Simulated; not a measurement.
The following input was run with an electronic-structure code.

```yaml
crystal:
  lattice:
    - [3.5180171057, 0.0, 0.0]
    - [-1.7590085528, 3.0466921845, 0.0]
    - [0.0, 0.0, 32.0]
  atoms:
    - { symbol: Sn, position: [0.0, 0.0, 0.5] }
    - { symbol: S, position: [0.3333333333, 0.6666666667, 0.5463828549] }
    - { symbol: S, position: [0.6666666667, 0.3333333333, 0.4536171451] }
  periodic: [true, true, false]
basis:
  ecutwfc: 420
kpoints:
  mp_grid: { grid: [12, 12, 1] }
  band_path:
    path:
      - [0, 0, 0]
      - [0.5, 0, 0]
      - [0.3333333333333, 0.3333333333333, 0]
      - [0, 0, 0]
    npoints: 8
hamiltonian:
  xc: pbe
  dispersion: d3bj
scf:
  occupations: { method: gaussian, width: 0.02 }
output:
  forces: true
  stress: true
  eigenvalues: true
  write_density: true
  write_potential: true
  elf: true
  volumetric_format: npy
relax:
  adjacent_minimum: "off"
  f_tol: 0.01
  max_steps: 40
```

Command:
```bash
dft run input.yaml --threads 1 --pin off --max-ram 2560MiB --backend cpu --events-out ev --progress --plain --runs-dir out
```

These are results of an electronic-structure code, DFT PBE+D3(BJ), scalar-relativistic, plane waves, PAW, not measurements.

From the run's log, abridged:

```
Warning: output.stress: scf.convergence.dr2_threshold = 1e-7 eV (the SCF's general default) is looser than the 3e-10 eV advised for a printed stress (1e-10 eV for each atom of the cell: 3). ...
Pseudopotentials: kind: paw
Pseudopotential: Sn, paw, valence charge 14, recommended cutoff 420 eV (normal)
Pseudopotential: S, paw, valence charge 6, recommended cutoff 420 eV (normal)
Functional definition: PBE
Crystal: 3 atoms, lattice volume = 342.986 Å³
Basis set: ecut = 420 eV, 6677 PW (Γ), exchange–correlation on 48×48×432 points (8 copies of the dense FFT grid, shifted against one another)
Bands: 17, of which v1, the nominal top of the filled ones, is band 13 counted from 1 (12 counted from 0)
Symmetry: 12 space group operations
Space group: P-3m1 (ITA 164), of the structure as read, at distance tolerance 7.0e-5 Å
k-points: 19 of 144
Initial density: superposition of atomic densities (neutral atoms: chi_scale 0, normalization atom), corrected by the library's trained network
Initial wavefunctions: pseudopotential atomic-orbital guess
Functional: x = pbe(κ = 0.804, μ = 0.21951497), c = pbe(β = 0.06672455)
SCF iter   1: F=—  HF=-7830.018209 eV  |F-HF|=—  |Δ(HF+E_count)|=         —  Δρ=7.78e-4  dr2=3.00e-3  ethr=1.77e-3  ⟨swp⟩=16.9  Hψ=3489  notcnv=0
SCF iter   2: F=—  HF=-7830.017660 eV  |F-HF|=—  |Δ(HF+E_count)|=   5.49e-4  Δρ=3.19e-4  dr2=4.08e-4  ethr=1.15e-5  ⟨swp⟩=4.2  Hψ=1055  notcnv=0
SCF iter   3: F=—  HF=-7830.018501 eV  |F-HF|=—  |Δ(HF+E_count)|=   8.41e-4  Δρ=1.30e-4  dr2=1.15e-4  ethr=1.57e-6  ⟨swp⟩=4.0  Hψ=809  notcnv=0
SCF iter   4: F=—  HF=-7830.018759 eV  |F-HF|=—  |Δ(HF+E_count)|=   2.58e-4  Δρ=4.96e-5  dr2=9.76e-6  ethr=4.44e-7  ⟨swp⟩=3.0  Hψ=573  notcnv=0
SCF iter   5: F=-7830.018844 eV  HF=-7830.018842 eV  |F-HF|=2.02e-6  |Δ(HF+E_count)|=   8.35e-5  Δρ=1.45e-5  dr2=5.89e-7  ethr=3.76e-8  ⟨swp⟩=3.6  Hψ=668  notcnv=0
SCF iter   6: F=-7830.018845 eV  HF=-7830.018845 eV  |F-HF|=8.78e-8  |Δ(HF+E_count)|=   2.09e-6  Δρ=3.40e-6  dr2=2.83e-8  ethr=2.27e-9  ⟨swp⟩=18.3  Hψ=3985  notcnv=0
SCF iter   7: F=-7830.018845 eV  HF=-7830.018845 eV  |F-HF|=6.34e-9  |Δ(HF+E_count)|=   9.76e-8  Δρ=1.02e-6  dr2=4.26e-9  ethr=1.09e-10  ⟨swp⟩=11.2  Hψ=2883  notcnv=0
SCF 1 converged in 7 iterations: F = -7830.018845 eV  dr2 = 4.26e-9
relax step   1: F+E_penalty+E_count = -7830.01884464 eV  Δ(F+E_penalty+E_count) = +0.000e0 eV  max|allowed force component| = 6.448e-1 eV/Å  Δτ_max = 0.0000 Å  (7 SCF iters, dr2 threshold 2.50e-6 eV, accepted)
Initial density: handed on by an earlier stage of this run
Initial wavefunctions: those handed on with the density
SCF iter   1: F=—  HF=-7830.034379 eV  |F-HF|=—  |Δ(HF+E_count)|=         —  Δρ=2.32e-3  dr2=2.47e-2  ethr=1.06e-4  ⟨swp⟩=3.1  Hψ=1849  notcnv=0
SCF iter   2: F=—  HF=-7830.027912 eV  |F-HF|=—  |Δ(HF+E_count)|=   6.47e-3  Δρ=9.99e-4  dr2=4.57e-3  ethr=9.51e-5  ⟨swp⟩=3.7  Hψ=644  notcnv=0
SCF iter   3: F=—  HF=-7830.027133 eV  |F-HF|=—  |Δ(HF+E_count)|=   7.79e-4  Δρ=4.87e-4  dr2=1.28e-3  ethr=1.76e-5  ⟨swp⟩=2.7  Hψ=586  notcnv=0
SCF iter   4: F=—  HF=-7830.026932 eV  |F-HF|=—  |Δ(HF+E_count)|=   2.00e-4  Δρ=1.24e-4  dr2=3.23e-5  ethr=4.92e-6  ⟨swp⟩=2.7  Hψ=543  notcnv=0
SCF iter   5: F=-7830.026939 eV  HF=-7830.026939 eV  |F-HF|=2.75e-8  |Δ(HF+E_count)|=   6.75e-6  Δρ=2.71e-5  dr2=1.92e-6  ethr=9.99e-8  ⟨swp⟩=22.1  Hψ=4595  notcnv=0
SCF 2 converged in 5 iterations: F = -7830.026939 eV  dr2 = 1.92e-6
relax step   2: F+E_penalty+E_count = -7830.02693918 eV  Δ(F+E_penalty+E_count) = -8.095e-3 eV  max|allowed force component| = 5.276e-1 eV/Å  Δτ_max = 0.0939 Å  (5 SCF iters, dr2 threshold 2.60e-5 eV, accepted)
SCF iter   1: F=—  HF=-7830.052162 eV  |F-HF|=—  |Δ(HF+E_count)|=         —  Δρ=1.13e-3  dr2=5.97e-3  ethr=2.36e-4  ⟨swp⟩=4.8  Hψ=1156  notcnv=0
SCF iter   2: F=—  HF=-7830.050683 eV  |F-HF|=—  |Δ(HF+E_count)|=   1.48e-3  Δρ=4.76e-4  dr2=9.86e-4  ethr=2.30e-5  ⟨swp⟩=3.7  Hψ=934  notcnv=0
SCF iter   3: F=—  HF=-7830.050474 eV  |F-HF|=—  |Δ(HF+E_count)|=   2.09e-4  Δρ=2.33e-4  dr2=2.73e-4  ethr=3.79e-6  ⟨swp⟩=2.7  Hψ=571  notcnv=0
SCF iter   4: F=-7830.050425 eV  HF=-7830.050426 eV  |F-HF|=7.36e-7  |Δ(HF+E_count)|=   4.81e-5  Δρ=5.64e-5  dr2=7.12e-6  ethr=6.69e-8  ⟨swp⟩=20.5  Hψ=4712  notcnv=0
SCF 3 converged in 4 iterations: F = -7830.050425 eV  dr2 = 7.12e-6
  Residual-converged pass: ⟨swp⟩=1.0  Hψ=399  notcnv=0  max |occ|·‖R‖ = 7.1e-9 eV (tolerance 1.0e-8 eV) dr2=7.12e-6  dr2_onsite=4.92e-7  max |Δocc| = 0.0e0
relax step   3: F+E_penalty+E_count = -7830.05042494 eV  Δ(F+E_penalty+E_count) = -2.349e-2 eV  max|allowed force component| = 3.373e-2 eV/Å  Δτ_max = 0.0467 Å  (4 SCF iters, dr2 threshold 1.74e-5 eV, accepted)
SCF iter   1: F=—  HF=-7830.050540 eV  |F-HF|=—  |Δ(HF+E_count)|=         —  Δρ=7.45e-5  dr2=3.00e-5  ethr=7.52e-7  ⟨swp⟩=3.3  Hψ=1062  notcnv=0
SCF iter   2: F=—  HF=-7830.050515 eV  |F-HF|=—  |Δ(HF+E_count)|=   2.59e-5  Δρ=3.06e-5  dr2=4.89e-6  ethr=1.15e-7  ⟨swp⟩=3.2  Hψ=740  notcnv=0
SCF iter   3: F=—  HF=-7830.050513 eV  |F-HF|=—  |Δ(HF+E_count)|=   1.09e-6  Δρ=1.26e-5  dr2=8.92e-7  ethr=1.88e-8  ⟨swp⟩=3.1  Hψ=572  notcnv=0
SCF iter   4: F=-7830.050513 eV  HF=-7830.050513 eV  |F-HF|=5.75e-9  |Δ(HF+E_count)|=   2.11e-7  Δρ=2.41e-6  dr2=1.28e-8  ethr=3.85e-10  ⟨swp⟩=15.0  Hψ=3773  notcnv=0
SCF 4 converged in 4 iterations: F = -7830.050513 eV  dr2 = 1.28e-8
relax step   4: F+E_penalty+E_count = -7830.05051326 eV  Δ(F+E_penalty+E_count) = -8.832e-5 eV  max|allowed force component| = 3.632e-4 eV/Å  Δτ_max = 0.0027 Å  (4 SCF iters, accepted)
WARN: The output density's exchange-correlation potential varies sharply where the density is thin. Do not read a vacuum level from v_tot or v_xc, or from such a field of the output density. On a cell that repeats whose density bears no net charge and no dipole along the vacuum's axis use v_es (v_loc + v_h of the components); under efield.dipole_correction with no amplitude use v_es + v_field, which holds any external_charges[].barrier, or the levels of the report's work_function block, which leave it out; under a non-zero efield.amplitude the vacuum is tilted and has no level; on a cell that repeats and bears such a dipole with no correction it is tilted too, and efield.dipole_correction wi ...
SCF converged after 4 iterations
Free energy (F): -7830.050513 eV
Harris-Foulkes:  -7830.050513 eV  (|F-HF|=5.75e-9)
Internal energy: -7830.050513 eV  (E = F + TS)
E sigma→0 (E₀):  -7830.050513 eV
Fermi energy:    -5.668733 eV
--- Per-component energies (eV) ---
  E_band       = -457.389223
  E_kinetic    = 402.770893
  E_local      = -39090.533032  (includes V_loc(G=0)·N_el)
  E_nonlocal   = 27.305295
  E_hartree    = 19424.185741
  E_xc         = -575.516204
  E_vxc        = -269.841057  (∫ρ·V_xc dr)
  E_paw        = -5343.634909  (= ΣΔE_a)
  E_vpaw       = -375.463247  (= ΣTr[D̂ρ^β])
  E_aug_tail   = 0.000003  (compensation charges beyond the density's cutoff)
  E_ewald      = 17326.122651
  E_disp       = -0.750950  (pairwise vdW)
  E_smearing   =  0.000000  (= −TS)
--- Forces (eV/Å), atoms counted from 1 ---
  atom   1  Sn     0.00000000     0.00000000     0.00000000
  atom   2  S      0.00000000     0.00000000    -0.00036324
  atom   3  S      0.00000000     0.00000000     0.00036324
--- 2D stress c σ (N/m, compression-positive) ---
        4.395953       0.000000       0.000000
        0.000000       4.395953       0.000000
        0.000000       0.000000       0.000000
  P = ½ c Tr σ = 4.3960 N/m
--- Band table (eV; the first three rows and the last of 19) ---
  k-point 0: bands = ["-27.4216", "-27.4216", "-27.3513", "-27.3173", "-27.3173", "-20.4785", "-18.6816", "-11.9643", "-7.9453", "-6.8081", "-6.8081", "-6.4139", "-6.4139", "-3.6310", "-2.2371", "-0.6674", "-0.6674"]
  k-point 1: bands = ["-27.4261", "-27.4149", "-27.3469", "-27.3228", "-27.3179", "-20.3916", "-18.6105", "-11.9493", "-7.9038", "-7.4279", "-7.0334", "-6.7934", "-6.3791", "-3.3401", "-1.8061 (-1.8061°)", "-0.9689", "-0.4914"]
  k-point 2: bands = ["-27.4405", "-27.3972", "-27.3393", "-27.3310", "-27.3187", "-20.1347", "-18.4112", "-11.9476", "-8.6368", "-7.8170", "-7.5717", "-7.4767", "-6.4161", "-3.1845", "-1.5779", "-0.6410", "-0.1112"]
  k-point 18: bands = ["-27.4356", "-27.4356", "-27.3338", "-27.3338", "-27.2798", "-17.7645", "-17.7645", "-13.5546", "-10.3985", "-10.3985", "-10.0481", "-7.5123", "-7.5123", "-3.9877", "-0.8393", "-0.8393", "1.1567"]
  ° read free of the cell's end (the report's vacuum.weakly_bound_levels)
--- Relaxed structure (4 steps of the walk, 4 accepted, 0 SCFs on fresh bases) ---
  F+E_penalty+E_count = -7830.05051326 eV   max|allowed force component| = 3.632e-4 eV/Å
  cell:  # Å, volume = 342.9861 Å³
    - [3.51801710, 0.0, 0.0]
    - [-1.75900855, 3.04669218, 0.0]
    - [0.0, 0.0, 32.0]
  atoms:
    - { symbol: Sn, position: [0.0, 0.0, 0.5] }
    - { symbol: S, position: [0.33333333, 0.66666666, 0.54793912] }
    - { symbol: S, position: [0.66666666, 0.33333333, 0.45206087] }
```

The relaxation met its thresholds.

It took 33 s on 1 thread of Arm Neoverse V2, on a shared host, peak memory 0.51 GiB.